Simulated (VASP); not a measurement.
Write the native input for VASP 6.6.1 that does the following.

```yaml
Task: single point
Functional: PBE
Potentials_or_basis: VASP PAW PBE potentials, release 64 (Ca_sv)
Cutoff: 520 eV
k_mesh: 8 × 8 × 1
Occupations: gaussian, width 0.1 eV
Spin: no spin polarisation
Dipole_correction: yes
Further_INCAR_settings: ALGO = Fast; EDIFF = 1e-07; NBANDS = 22
```

The structure of Ca lies in POSCAR:

```
Ca
1.0
    7.1797881882      0.0000000000      0.0000000000
    0.0000000000      7.1797881882      0.0000000000
    0.0000000000      0.0000000000     23.8000000000
Ca
3
Direct
    0.0000000000      0.5000000000      0.2941176471
    0.5000000000      0.0000000000      0.2941176471
    0.0000000000      0.0000000000      0.2941176471
```

The cell was built by a generator and needn't be a form met in nature.

The input as run:

INCAR

```
SYSTEM = Ca
PREC = Accurate
ENCUT = 520
EDIFF = 1E-7
ISMEAR = 0
SIGMA = 0.1
LREAL = .FALSE.
LASPH = .TRUE.
NELM = 100
ALGO = Fast
ISIF = 2
LWAVE = .FALSE.
LCHARG = .FALSE.
LDIPOL = .TRUE.
IDIPOL = 3
DIPOL = 0.5 0.5 0.294
GGA = PE
NBANDS = 22
```

KPOINTS

```
regular mesh
0
G
  8 8 1
  0 0 0
```

Potentials or basis: VASP PAW PBE potentials, release 64 (Ca_sv).

Launch:

```bash
$ cat potpaw_PBE.64/Ca_sv/POTCAR > POTCAR
$ mpirun -np 1 vasp_std > vasp.out
```

It gave:

```yaml
Band_gap_on_the_k_mesh: none (metal or under the smearing width)
```

It took 12 min on 1 thread of Intel(R) Xeon(R) 6975P-C (Granite Rapids), on a shared host, peak memory 1.1 GiB.
